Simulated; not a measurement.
## 7 guesses for AlB2N3 and where they end

The calculation used DFT PBE, scalar-relativistic, plane waves, PAW. Settings: cutoff 420 eV, Γ-centred meshes spaced at most about 0.3 Å⁻¹, and about 0.25 Å⁻¹ or finer for metals (2π included), Gaussian smearing. No spin polarisation in the final relaxations.

Each guess was relaxed in cell and atoms at zero pressure, within the symmetry of its start. All energies are static (0 K, no zero-point motion). Coordination counts B or N atoms around Al (for each partner element, those within 1.25 times its shortest distance or 1.15 times the sum of covalent radii, where it is the nearest in units of that sum or under 1.3; a plus sign parts groups by distance over the sum of covalent radii). For orderings, «n of Z unlike» gives the unlike atoms among the Z nearest shared sites at the start, averaged over those sites.

| guess | made from | start group | V start (Å³/atom) | end group | V end (Å³/atom) | coordination at the end | gap on mesh (eV) | E over the lowest end (meV/atom) |
| --- | --- | --- | --- | --- | --- | --- | --- | --- |
| 1 | Al/B on rock salt sites, 5.3 of 12 unlike | I4/mmm | 10.3 | I4/mmm | 6.7 | Al 6 | 0.86 | 1112 |
| 2 | B/Al ordered on a cell of BN | P6_3/mmc | 10.3 | P6_3/mmc | 14.4 | Al 3 | 2.97 | 548 |
| 3 | B/Al ordered on a cell of BN | P-62m | 10.3 | P-62m | 11.4 | Al 3 | 3.11 | 266 |
| 4 | B/Al ordered on a cell of BN | C2 | 10.3 | C2 | 12.0 | Al 3 | 3.22 | 6 |
| 5 | Al/B on rock salt sites, 4.0 of 12 unlike | P-3m1 | 10.3 | ? | ? | ? | ? | ? |
| 6 | B/Al ordered on a cell of BN | P-6m2 | 10.3 | P-6m2 | 14.3 | Al 3 | 0 | 530 |
| 7 | B/Al ordered on a cell of BN | Cmcm | 10.3 | Cmcm | 10.8 | Al 3 | 3.47 | 0 |

Guess 5 as it starts:

```cif
data_structure
_symmetry_space_group_name_H-M 'P-3m1'
_symmetry_Int_Tables_number 164
_cell_length_a 3.0788
_cell_length_b 3.0788
_cell_length_c 7.5416
_cell_angle_alpha 90.000
_cell_angle_beta 90.000
_cell_angle_gamma 120.000
_cell_volume 61.91
loop_
_atom_site_label
_atom_site_type_symbol
_atom_site_symmetry_multiplicity
_atom_site_Wyckoff_symbol
_atom_site_fract_x
_atom_site_fract_y
_atom_site_fract_z
_atom_site_occupancy
Al1 Al 1 a 0.00000 0.00000 0.00000 1
B1 B 2 d 0.33333 0.66667 0.66667 1
N1 N 2 d 0.66667 0.33333 0.83333 1
N2 N 1 b 0.00000 0.00000 0.50000 1
```

Question: Fill in the missing row: what does this guess relax into, and where does it rank?

Answer: It ends in Al and B ordered on rock salt sites, space group P-3m1 (No. 164), with a = 2.623 Å, c = 6.442 Å, 6.4 Å³/atom and a gap of 1.71 eV. It lies 1.17 eV/atom over the lowest end, above guess 1 and so the highest of the set. Counting B or N atoms around Al, this end has Al 6+6 and the lowest (guess 7) has Al 3.

```cif
data_structure
_symmetry_space_group_name_H-M 'P-3m1'
_symmetry_Int_Tables_number 164
_cell_length_a 2.6233
_cell_length_b 2.6233
_cell_length_c 6.4420
_cell_angle_alpha 90.000
_cell_angle_beta 90.000
_cell_angle_gamma 120.000
_cell_volume 38.39
loop_
_atom_site_label
_atom_site_type_symbol
_atom_site_symmetry_multiplicity
_atom_site_Wyckoff_symbol
_atom_site_fract_x
_atom_site_fract_y
_atom_site_fract_z
_atom_site_occupancy
Al1 Al 1 a 0.00000 0.00000 0.00000 1
B1 B 2 d 0.33333 0.66667 0.65985 1
N1 N 2 d 0.66667 0.33333 0.80880 1
N2 N 1 b 0.00000 0.00000 0.50000 1
```

Energies over the elements count from the elements' standard structures at the same level (N₂ as a molecule), with no fitted energy shifts.

Question: Is the lowest end bound against the elements?

Answer: Yes: its formation energy is −1.007 eV/atom. It lies below the elements, which doesn't yet make it stable against other compounds or structures.

Weakly bound directions are ill-defined at this level, which has no dispersion term (Cmcm, C2, P-62m, P-6m2, P6_3/mmc), and this can change margins and order among such cells. Kohn–Sham gaps at this level usually fall short of measured ones. The zero gap of P-6m2 may come from the functional, which often closes small gaps, or the cell may be a true semimetal. Cells relaxed within their symmetry can be saddle points; a later kick test found a lower structure for AlB2N3 Cmcm. A lower structure may well exist outside this small set. Some types were kept out of the candidates beforehand, so the set may lack a known form.

Time and hardware: 7 of the runs behind this (PBE cell relaxation; inputs of 6 to 12 atoms) took 13 s to 2.6 min of wall time each (median 44 s), on one thread of Arm Neoverse V1. Launch command: `dft run input.yaml --threads 1 --pin off --max-ram 2560MiB --backend cpu --events-out ev --progress --plain --runs-dir out`. The hosts were shared, so the times are rough. The program was a development build.
